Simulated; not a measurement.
What DFT gives for K2NaP2Pb

```
K P Na Pb
1.0
     0.04054    0.01286    6.67073
     6.77056    0.01039    0.04068
     3.37665    7.58097   -3.30057
K P Na Pb
4 4 2 2
Direct
  0.84515 0.37531 0.64885
  0.20049 0.57368 0.37551
  0.67024 0.07135 0.33698
  0.30785 0.96062 0.63145
  0.58851 0.60237 0.18785
  0.40868 0.40051 0.79523
  0.89650 0.80580 0.80273
  0.10808 0.20508 0.19205
  0.24341 0.01238 0.00741
  0.73685 0.00987 0.01296
  0.76122 0.52375 0.00220
  0.31373 0.50467 0.02649
```

Level: revPBE, no spin polarisation; 420 eV; 3×3×3 (shifted by 0, 0.5, 0.5 steps) mesh; fermi-dirac occupations (width 0.1 eV); the program, fixed geometry.

Task: Give the Bader charges.

Result: Bader charges in e: K +0.73, Na +0.77, P -1.43 to -1.17, Pb +0.41 to +0.48. In the mean Na gives up most and P takes most.

Task: Which atom feels the largest force, and which way?

Result: The largest is on Pb12: 8.75 eV/Å, components (-3.78, -4.83, -6.24). It makes 170° with the line to a nearest neighbour, P5 at 2.17 Å, pointing away from it.

Task: What does the stress say?

Result: The pressure is 7.1 GPa (compression positive), so with the atoms held at these fractions the cell would first expand; the forces are large, so a full relaxation may end otherwise. The principal stresses 4.1, 6.6, 10.6 GPa differ, so its shape would change too.

Task: Is it stable against the elements?

Result: 0.00 eV an atom against the elements' usual phases (free molecules for gases, crystals otherwise, with no correction for O₂ or N₂), too near zero to call. Relaxing would lower it.

Task: Metal or insulator?

Result: It is a metal, with about 4 states/eV a cell as the mean within 0.25 eV of the Fermi level, mostly P p (51 %) and Pb s (20 %).

Origin: a known structure type with other elements, at an estimated volume, so it need not be a known compound. Caveats: the k mesh is coarse if the cell is a metal; atoms or cell far from equilibrium; forces of this functional can be a tenth off on these datasets.

Cost: the run behind this (12 atoms in its input) needed 34 s of wall time on 2 threads (processor not recorded). The program was a development build.
